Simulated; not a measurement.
The calculation used an electronic-structure code, DFT PBE, scalar-relativistic, plane waves, PAW. All cells share a 420 eV cutoff and Γ-centred k meshes spaced at most about 0.3 Å⁻¹ (2π included). No spin polarisation in the final relaxations.

These are static total energies at zero pressure.

Two forms of SiGeO4 were relaxed alike.

A. Space group Cmmm (No. 65), orthorhombic, a = 6.130 Å, b = 6.204 Å, c = 2.798 Å. Around Si lie 6 O at 1.81–1.82 Å; Ge is surrounded by 6 O at 1.87–1.96 Å; O on a site of symmetry 2mm is surrounded by 1 Si at 1.82 Å and 2 Ge at 1.87 Å; around O on a site of symmetry m2m lie 2 Si at 1.81 Å and 1 Ge at 1.96 Å.

B. Space group I222 (No. 23), orthorhombic, a = 4.953 Å, b = 6.016 Å, c = 6.068 Å. Around Si lie 4 O at 1.68 Å and 2 Ge at 2.48 Å; Ge is surrounded by 4 O at 1.81 Å and 2 Si at 2.48 Å; O is surrounded by 1 Si at 1.68 Å and 1 Ge at 1.81 Å.

**Question.** Which form is favoured at zero pressure, and by what margin per atom?

**Answer.** A is lower, by 198 meV/atom. A has Si and Ge ordered on rutile sites, space group Cmmm (No. 65), 8.9 Å³/atom and a gap of 2.72 eV on its mesh; B has space group I222 (No. 23), 15.1 Å³/atom and a gap of 3.39 eV. Counting O atoms around Ge and Si (those within 1.25 times the shortest such distance or 1.15 times the sum of covalent radii, 1.27 where that leaves under three), A has Si 6, Ge 6 and B has Si 4, Ge 4. Both come from invented guesses. A third cell relaxed alike, in I-4, lies 115 meV/atom below the lower of the two.

Weakly bound directions are ill-defined at this level, which has no dispersion term (I222), and this can change margins and order among such cells. Kohn–Sham gaps at this level usually fall short of measured ones. Cells relaxed within their symmetry can be saddle points.

Time and hardware: 3 of the runs behind this (PBE cell relaxation; inputs of 6 atoms) needed 28 s to 3.9 min of wall time each, on one thread of Intel Xeon at 2.5 GHz (Skylake/Cascade Lake). Launch command: `dft run input.yaml --threads 1 --pin off --max-ram 2560MiB --backend cpu --events-out ev --progress --plain --runs-dir out`. The hosts were shared with other jobs. The program was a development build.
